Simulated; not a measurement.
## Ra₂PCl (space group R-3m, from a cell of Ba2PCl)

Level of theory: DFT, PBE, scalar-relativistic, no spin polarisation; plane waves to 600 eV with PAW datasets, Γ-centred 6×6×6 mesh, 0.05 eV Gaussian smearing; PAW files: the program's generated set soft_2.

```
Ra P Cl
1.0
     2.39890    1.38500    7.92036
    -2.39890    1.38500    7.92036
     0.00000   -2.77001    7.92036
Ra P Cl
2 1 1
Direct
  0.24020 0.24020 0.24020
  0.75980 0.75980 0.75980
  0.50000 0.50000 0.50000
  0.00000 0.00000 0.00000
```

This is a trial structure made by placing the elements on a prototype's sites, so it needn't be the stable form.

The geometry was relaxed with PBE and stays fixed; the gap of the first row includes a band path, the others are on their meshes. A negative pressure means that the level wants a smaller cell.

```csv
level,k-mesh,gap (eV),P (GPa),rough cost (core-min)
PBE,6×6×6,1.34,0.0,–
```

Question: One more run on this cell gave a gap of 1.57 eV, a pressure of -0.1 GPa. Which level was it?
A. PBE with spin–orbit coupling (6×6×6)
B. r²SCAN (6×6×6)
C. PBEsol (6×6×6)
D. LDA (6×6×6)

Answer: B.

Question: One more run on this cell gave a gap of 1.05 eV, a pressure of -2.4 GPa. Which level was it?
A. PBEsol (6×6×6)
B. r²SCAN (6×6×6)
C. PBE with spin–orbit coupling (6×6×6)
D. LDA (6×6×6)

Answer: D.

The levels offered and not asked for:
| level | k-mesh | gap (eV) | P (GPa) | rough cost (core-min) |
| --- | --- | --- | --- | --- |
| PBE with spin–orbit coupling | 6×6×6 | 1.20 | -0.1 | 3 |
| PBEsol | 6×6×6 | 1.21 | -1.4 | 0.4 |

**Reading the ladder.**

To first order a pressure P at this geometry moves the equilibrium volume by ΔV/V ≈ P/B0, with B0 = 25 GPa from PBE's equation of state: PBE with spin–orbit coupling −0.11/24.6 = −0.4 %, about 39.3 Å³/atom; r²SCAN −0.15/24.6 = −0.6 %, about 39.2 Å³/atom; PBEsol −1.42/24.6 = −5.8 %, about 37.2 Å³/atom; LDA −2.41/24.6 = −9.8 %, about 35.6 Å³/atom (from 39.47). These are estimates, not relaxations, and those over 6 % overshoot where the cell shrinks, since it stiffens.

The pressures rise from LDA over PBEsol to PBE. The gradient terms favour an uneven density and so weaken the binding; PBEsol's are smaller than PBE's, and LDA has none.

Spin–orbit coupling narrows the gap on the mesh by 0.14 eV: it mixes and splits the levels near the band edges, and the outer parts move into the gap.

Semilocal functionals underestimate band gaps, commonly by a third or more.

Pressures are a third of the stress tensor's trace; costs are rough, on shared cores (Arm Neoverse V2).
